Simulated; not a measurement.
# Settings compared: GaCuP

The input file (plane waves):

```yaml
crystal:
  lattice:
    - [1.862864, 3.226575, 0.0]
    - [-1.862864, 3.226575, 0.0]
    - [0.0, 0.0, 6.041191]
  atoms:
    - { symbol: P, position: [0.3333, 0.3334, 0.226] }
    - { symbol: Cu, position: [0.3333, 0.3334, 0.631] }
    - { symbol: Ga, position: [0.0, 0.0, 0.0] }
  symmetry: { tolerance: 0.0003 }
kpoints:
  mp_grid: { grid: [6, 6, 3], shift: [0, 0, 0] }
magnetization:
  spin_polarized: false
scf:
  occupations: { method: fermi_dirac }
hamiltonian:
  pseudopotentials: { kind: paw }
  xc: r2scan
basis:
  ecutwfc: 500
output:
  forces: true
  stress: true
  eigenvalues: true
```

The command:

```bash
dft run input.yaml --threads 1 --pin off --max-ram 2560MiB --backend cpu --events-out ev --progress --plain --runs-dir out
```

Origin of the cell: a known structure type with other elements, at an estimated volume, so it need not be a known compound.

The smearing width isn't typed, so it takes its default of 0.1 eV.

Output of this run (shortened):

```
Warning: the atoms were moved onto the symmetric positions of the space group found under crystal.symmetry.tolerance 3.0e-4 (fractional; no operation is sought that the atoms, as they stand i […]
Pseudopotentials: kind: paw
Pseudopotential: P, paw, valence charge 5, recommended cutoff 500 eV (meta_gga), P.paw
Pseudopotential: Cu, paw, valence charge 19, recommended cutoff 500 eV (meta_gga), Cu.paw
Pseudopotential: Ga, paw, valence charge 13, recommended cutoff 500 eV (meta_gga), Ga.paw
Functional definition: r2SCAN
  exchange = r2scan_x(k0 = k0, k1 = k1, a1 = a1)
  correlation = r2scan_c
Crystal: 3 atoms, lattice volume = 72.623 Å³
Basis set: ecut = 500 eV, 1811 PW (Γ), exchange–correlation on 120×120×180 points (64 copies of the dense FFT grid, shifted against one another)
Bands: 23, of which v1, the nominal top of the filled ones, is band 19 counted from 1 (18 counted from 0)
[… 12 lines left out …]
Initial density: superposition of atomic densities (neutral atoms: chi_scale 0, normalization atom), corrected by the library's trained network
Functional: x = r2scan, c = r2scan; τ floored in thin density (d = 2e-4 eV/Å³)
SCF iter   1: F=—  HF=-11178.864042 eV  Δρ=2.23e-2  dr2=2.87e-1  dr2_τ=3.43e-3
SCF iter   2: F=—  HF=-11178.891538 eV  Δρ=2.25e-2  dr2=2.00e-1  dr2_τ=1.23e-3
SCF iter   3: F=—  HF=-11178.832472 eV  Δρ=3.45e-3  dr2=2.26e-2  dr2_τ=2.48e-4
SCF iter   4: F=—  HF=-11178.831759 eV  Δρ=2.00e-3  dr2=5.45e-3  dr2_τ=3.73e-5
SCF iter   5: F=—  HF=-11178.830690 eV  Δρ=1.08e-3  dr2=1.17e-3  dr2_τ=1.39e-5
SCF iter   6: F=—  HF=-11178.830604 eV  Δρ=3.09e-4  dr2=8.13e-5  dr2_τ=7.91e-7
SCF iter   7: F=—  HF=-11178.830615 eV  Δρ=1.54e-4  dr2=1.94e-5  dr2_τ=1.28e-7
SCF iter   8: F=—  HF=-11178.830616 eV  Δρ=4.38e-5  dr2=1.96e-6  dr2_τ=1.23e-8
SCF iter   9: F=-11178.830616 eV  HF=-11178.830616 eV  Δρ=7.49e-6  dr2=6.14e-8  dr2_τ=7.01e-10
SCF 1 converged in 9 iterations: F = -11178.830616 eV  dr2 = 6.14e-8
SCF converged after 9 iterations
Free energy (F): -11178.830616 eV
Harris-Foulkes:  -11178.830616 eV  (|F-HF|=8.93e-9)
Internal energy: -11178.743662 eV  (E = F + TS)
E sigma→0 (E₀):  -11178.787139 eV
Entropy (-TS):   -0.086955 eV (-28.985 meV/atom)
Fermi energy:    5.086121 eV
--- Per-component energies (eV) ---
  E_band       = -672.080790
  E_kinetic    = 475.817444
  E_local      = -8128.542526  (includes V_loc(G=0)·N_el)
  E_nonlocal   = 866.217728
  E_hartree    = 3640.482826
  E_xc         = -196.756629
  E_vxc        = -237.986252  (∫ρ·V_xc dr)
  E_paw        = -4267.829740  (= ΣΔE_a)
  E_vpaw       = -943.052422  (= ΣTr[D̂ρ^β])
  E_aug_tail   = 0.000106  (compensation charges beyond the density's cutoff)
  E_vtau       = 14.496403  (kinetic-family band-sum trace: ∫τ·v_τ [+ j·A + Jᵃ·Aᵃ] dr)
  E_ewald      = -3567.087850
  E_core_change = -1.045020  (= ΣΔE_core)
  E_smearing   = -0.086955  (= −TS)
  Σ components = -11178.830616   (vs F -11178.830616, Δ=0.00e0)
--- Forces (eV/Å), atoms counted from 1 ---
  atom   1  P     -0.000000    -0.000000    -0.386792
  atom   2  Cu    -0.000000     0.000000    -0.274218
  atom   3  Ga     0.000000     0.000000     0.661031
  max |Σ_I F_I| component: 2.07e-5 eV/Å
--- Stress (GPa, compression-positive) ---
       -7.933728       0.000000      -0.000000
        0.000000      -7.933728      -0.000000
       -0.000000      -0.000000     -18.080153
  P = ⅓ Tr σ = -11.3159 GPa (-113.159 kbar)
```

The same input was run again with these changes:

1. `basis.ecutrho_ratio` default → 6
2. `scf.mixing.preconditioner` default → kerker_dos; `scf.eigensolver.kind` default → davidson; `basis.precision` default → f64
3. `hamiltonian.xc` r2scan → rpbe; `magnetization` { spin_polarized: false } → { spin_polarized: true } (starts: random); `hamiltonian.hubbard` default → { sites: [{ species: Cu, l: d, u_eff: 3.0 }], double_counting: fll }; typed moments: P1 2, Cu2 -0.5, Ga3 2
4. `kpoints.mp_grid.grid` [6, 6, 3] → [5, 5, 2]

```json
{"run": "base", "end": "converged", "SCF iterations": "9", "P (GPa)": "-11.32", "max force component (eV/Å)": "0.661", "moment (μB)": "–", "ΔE(σ→0) (meV/atom)": "0"}
{"run": "1", "end": "converged", "SCF iterations": "9", "P (GPa)": "-11.32", "max force component (eV/Å)": "0.661", "moment (μB)": "–", "ΔE(σ→0) (meV/atom)": "0.00"}
{"run": "2", "end": "converged", "SCF iterations": "10", "P (GPa)": "-11.32", "max force component (eV/Å)": "0.661", "moment (μB)": "–", "ΔE(σ→0) (meV/atom)": "0.00"}
{"run": "3", "end": "converged", "SCF iterations": "20", "P (GPa)": "-7.48", "max force component (eV/Å)": "0.525", "moment (μB)": "0.00", "ΔE(σ→0) (meV/atom)": "–"}
{"run": "4", "end": "converged", "SCF iterations": "9", "P (GPa)": "-11.77", "max force component (eV/Å)": "0.833", "moment (μB)": "–", "ΔE(σ→0) (meV/atom)": "-52.45"}
```

Energies are compared only where functional, datasets, charge and starting cell are the same.

Not properties of the system: run 4 (too coarse or loose: `kpoints.mp_grid.grid` = [5, 5, 2]).

Caveats of the base run: no moments, though an odd count or open d shells may carry them; the k mesh is coarse if the cell is a metal.

Run 3: a starting moment was lost; forces of this functional can be a tenth off on datasets made under PBE.

The base run took 7.6 s on 1 thread of Arm Neoverse V2 (shared host), peak memory 0.49 GiB, from the program's own first density.
